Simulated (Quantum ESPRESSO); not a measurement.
CuO:

```
Cu O
1.0
     2.55255    0.00000    0.00000
     0.00000    2.55255    0.00000
     0.00000    0.00000    2.55255
Cu O
1 1
Direct
  0.00000 0.00000 0.00000
  0.50000 0.50000 0.50000
```

Measurements of this composition are mostly on another form, of space group No. 15.

Base run:

```yaml
Program: Quantum ESPRESSO 7.5
Functional: PBEsol
Potentials_or_basis: SSSP 1.3 efficiency PBE
Cutoff: 748 eV
Density_cutoff: 5987 eV
k_mesh: 10 × 10 × 10
Occupations: fermi-dirac, width 0.05 eV
Spin: no spin polarisation
Hubbard_terms: Cu d U = 6 eV
```

Its results: band gap on the k mesh none (metal or under the smearing width); pressure 15.2 GPa.

Question: The run is repeated on the same cell with these changes: hubbard terms from Cu d U = 6 eV to Cu d U = 8 eV. What comes out?

Answer: Band gap on the k mesh none (metal or under the smearing width); pressure 17.8 GPa.

Caveats: the potentials were made for another functional, which shifts forces and pressure; an odd number of electrons without spin polarisation forces a metal; a magnetic or distorted state may lie lower; the run has no spin polarisation; U without spin polarisation on a metal has little footing.

Timing: of two timed runs behind this (PBEsol+U single point; inputs of 2 atoms), the shorter took 33 s of wall time and the longer 34 s, on one thread of AMD EPYC 7571. Launch command: `OMP_NUM_THREADS=1 pw.x -in pw.in > pw.out`. The hosts were shared, so the times are rough.
